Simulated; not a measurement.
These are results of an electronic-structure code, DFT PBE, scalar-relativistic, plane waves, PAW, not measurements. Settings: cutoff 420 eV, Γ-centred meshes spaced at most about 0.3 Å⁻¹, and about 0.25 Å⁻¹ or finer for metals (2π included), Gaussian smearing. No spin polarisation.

All energies are static (0 K, no zero-point motion).

**Question.** Which of these relaxed structures of ZrTi2Si2 is the lowest in energy?
A.

```
Zr Ti Si
1.0
     3.83220    0.00000    0.00000
     0.00000    3.83220    0.00000
     0.00000    0.00000    5.94581
Zr Ti Si
1 2 2
Direct
  0.00000 0.00000 0.00000
  0.50000 0.50000 0.77503
  0.50000 0.50000 0.22497
  0.50000 0.00000 0.50000
  0.00000 0.50000 0.50000
```

B.

```
Zr Ti Si
1.0
     4.28471    0.00000    0.00000
    -2.14236    3.71067    0.00000
     0.00000    0.00000    7.33516
Zr Ti Si
1 2 2
Direct
  0.00000 0.00000 0.00000
  0.33333 0.66667 0.50000
  0.66667 0.33333 0.50000
  0.00000 0.00000 0.65504
  0.00000 0.00000 0.34496
```

C.

```
Zr Ti Si
1.0
     3.74827    0.00000    0.00000
    -1.87414    3.24610    0.00000
     0.00000    0.00000    8.50435
Zr Ti Si
1 2 2
Direct
  0.00000 0.00000 0.50000
  0.00000 0.00000 0.18335
  0.00000 0.00000 0.81665
  0.33333 0.66667 0.00000
  0.66667 0.33333 0.00000
```

**Answer.** A. The next of these, C, lies 0.59 eV/atom higher. Forms: A P4/mmm; C P6/mmm; B P6/mmm. Counting Si atoms around Ti and Zr (those within 1.25 times the shortest such distance or 1.15 times the sum of covalent radii; the shortest distance is added where it exceeds 1.18 times the sum of covalent radii): A has Zr 8 from 3.5 Å, Ti 4; C has Zr 12 from 4.8 Å, Ti 6; B has Zr 2, Ti 6. C holds Si–Si nets (shortest 2.16 Å); B holds Si–Si pairs (shortest 2.27 Å) (bonds between like non-metal atoms; other contacts aren't counted). All come from invented guesses. The lowest form computed isn't among them: it has space group P-3m1 (No. 164), 18.6 Å³/atom and lies 244 meV/atom below the best shown.

Cells relaxed within their symmetry can be saddle points. Some types were kept out of the candidates beforehand, so the set may lack a known form.
